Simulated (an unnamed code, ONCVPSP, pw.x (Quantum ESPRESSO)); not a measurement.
# gallium (Ga): does the ONCV potential hold in the solid?

- Element: gallium (Ga)
- Generator: ONCVPSP 4.0.1.1 (patched build)
- Type: optimised norm-conserving Vanderbilt (ONCV)
- Functional: PBE
- Relativity: scalar-relativistic
- Frozen core: [Ar] 3d10
- Valence charge: 3
- Reference configuration: 4s1 (charge +2)
- Partial waves: 4s: rc 1.85 bohr, ncon 4, nbas 8, qcut 4.5 1/bohr, 2 projectors, debl 3.9 Ha; p scattering state at 0.04 Ha: rc 1.95 bohr, ncon 5, nbas 9, qcut 4 1/bohr, 2 projectors, debl 3 Ha; d scattering state at 0.17 Ha: rc 1.60 bohr, ncon 3, nbas 7, qcut 5.4 1/bohr, 2 projectors, debl 3.4 Ha
- Local potential: polynomial inside 1.50 bohr (lpopt 3, dvloc0 3 Ha)
- Core correction: polynomial model core, fcfact 0.32

In the p channel the program set the typed energies aside and used 0.050, 3.050 Ha.

Atomic tests: cutoffs needed: 8.1 Ha and 11 Ha (the cutoffs (Ha) at which the residual kinetic energy of the hardest occupied pseudo-wave falls to 1 and 0.1 mHa per electron) The cutoffs count occupied waves only; projector 2 of the d channel, the hardest unoccupied one, needs 136 Ha at the loose tolerance.; ghost test: no bound ghost flagged; GHOST(+) flagged for d at 41.7 eV, s at 196.8 eV; largest excitation error: +82 meV (all-electron minus pseudo) for 4s0 4p3, out of 4 test configurations.

Crystal test: bcc Ga in pw.x 7.5, no spin, 14³ k-points, Fermi–Dirac smearing 0.01 Ry, cutoffs 50/200 Ry. The reference is all-electron LAPW (unnamed code) with the same functional, mesh and smearing; V0 and B0 come from Birch–Murnaghan fits to the pressures at five volumes. Errors are pseudo minus all-electron; Δ is the rms difference of the E(V) curves that follow from these fits, minima aligned, over ±6 % about the mean V0. Mesh and smearing are coarse, so the numbers serve the comparison and aren't converged zero-temperature values; the lattice is a test structure that the element need not adopt.

All-electron: a0 = 3.373 Å (V0 = 19.18 Å³/atom), B0 = 46.6 GPa.

How far does the potential miss the all-electron equation of state?

mean pressure error (GPa): -3.23. The pressure does not cross zero within the volumes sampled, so no fit is given. This is a poor potential for the solid. The generator flags a localised state at positive energy (d at 42 eV).

```
V (Å³/atom)  P all-electron (GPa)  P pseudo (GPa)
     18.452                  2.00           -1.78
     18.937                  0.61           -2.87
     19.423                 -0.57           -3.78
     19.909                 -1.57           -4.54
     20.394                 -2.44           -5.17
```

At the middle volume, how do free energy and pressure move when the wave cutoff is lowered (ecutrho kept at four times it)?

```
cutoff (Ry)  shift of F (meV/atom)  shift of P (GPa)
         22                  +38.7             +0.45
         30                  +11.6             +0.09
         40                   +3.7             +0.29
```

The run at the middle volume (104 k-points, 6 iterations) took about 11 s on one core of a shared host (Neoverse-N1, 64 threads, 124 GiB, load 61).
